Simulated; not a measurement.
**6 guesses for In3Sb2As and where they end**

Computed with an electronic-structure code, DFT PBE, scalar-relativistic, plane waves, PAW. All cells share a 420 eV cutoff and Γ-centred k meshes spaced about 0.3 Å⁻¹ or finer (0.25 for metals, 2π included). No spin polarisation in the final relaxations.

Each guess was relaxed in cell and atoms at zero pressure, within the symmetry of its start. All energies are static (0 K, no zero-point motion). Coordination counts In or Sb atoms around As (for each partner element, those within 1.25 times its shortest distance or 1.15 times the sum of covalent radii, where it is the nearest in units of that sum or under 1.3; a plus sign parts groups by distance over the sum of covalent radii).

```csv
guess,made from,start group,V start (Å³/atom),end group,V end (Å³/atom),coordination at the end,gap on mesh (eV),E over the lowest end (meV/atom)
1,random cell,Amm2,28.1,Amm2,31.1,As 6,0,159
2,random cell,Cmm2,29.7,Cmm2,28.7,As 2,0,118
3,Nd2Ga3Cu type,P3m1,27.5,?,?,?,?,?
4,random cell,P1,29.6,P1,31.0,As 5,0,55
5,random cell,P6/mmm,28.9,P6/mmm,26.8,As 8,0,65
6,Ag3AuS2 type,P1,27.6,P1,34.8,As 4,0.17,0
```

Guess 3 as it starts:

Space group P3m1 (No. 156). a = 4.777 Å, b = 4.777 Å, c = 8.358 Å, α = 90.00°, β = 90.00°, γ = 120.00°
| atom | site | symmetry | x | y | z |
| --- | --- | --- | --- | --- | --- |
| In | 1c | 3m. | 0.6667 | 0.3333 | 0.4829 |
| In | 1c | 3m. | 0.6667 | 0.3333 | 0.0384 |
| In | 1a | 3m. | 0.0000 | 0.0000 | 0.9610 |
| Sb | 1b | 3m. | 0.3333 | 0.6667 | 0.7321 |
| Sb | 1b | 3m. | 0.3333 | 0.6667 | 0.2631 |
| As | 1a | 3m. | 0.0000 | 0.0000 | 0.5225 |

Q: Fill in the missing row: what does this guess relax into, and where does it rank?

A: It ends in space group P3m1 (No. 156), with a = 4.194 Å, c = 11.376 Å, 28.9 Å³/atom and no gap. It lies 73 meV/atom over the lowest end, above guess 5 and below guess 2. Counting In or Sb atoms around As, this end has As 6+1 and the lowest (guess 6) has As 4.

Space group P3m1 (No. 156). a = 4.194 Å, b = 4.194 Å, c = 11.376 Å, α = 90.00°, β = 90.00°, γ = 120.00°
```csv
atom,site,symmetry,x,y,z
In,1c,3m.,0.6667,0.3333,0.4212
In,1c,3m.,0.6667,0.3333,0.1013
In,1a,3m.,0.0000,0.0000,0.9162
Sb,1b,3m.,0.3333,0.6667,0.7190
Sb,1b,3m.,0.3333,0.6667,0.2569
As,1a,3m.,0.0000,0.0000,0.5854
```

Energies over the elements count from the elements' standard structures at the same level, with no fitted energy shifts.

Q: Is the lowest end bound against the elements?

A: Yes: its formation energy is −0.024 eV/atom. The formation energy is too near zero to say whether this cell lies below the elements.

The k mesh leaves some 4 meV/atom of noise in the energy of each metallic cell. Spin–orbit coupling, which can matter for Sb, is left out. Kohn–Sham gaps at this level usually fall short of measured ones. The missing spin–orbit coupling can work the other way here. The reference form of As is held partly by dispersion forces, which this level lacks. Cells relaxed within their symmetry can be saddle points. A lower structure may well exist outside this small set. Some candidate types were left out of the draw beforehand, so a known form may be missing.

Cost: 12 of the runs behind this (inputs of 6 atoms; 2 unconverged or failed) lasted 26 s to 14 min of wall time each (median 3.5 min), on 1 to 4 threads of Arm Neoverse V1. Launch command of the longest: `dft run input.yaml --threads 1 --pin off --max-ram 2560MiB --backend cpu --events-out ev --progress --plain --runs-dir out`. The hosts were shared, so the times are rough. The program was a development build.
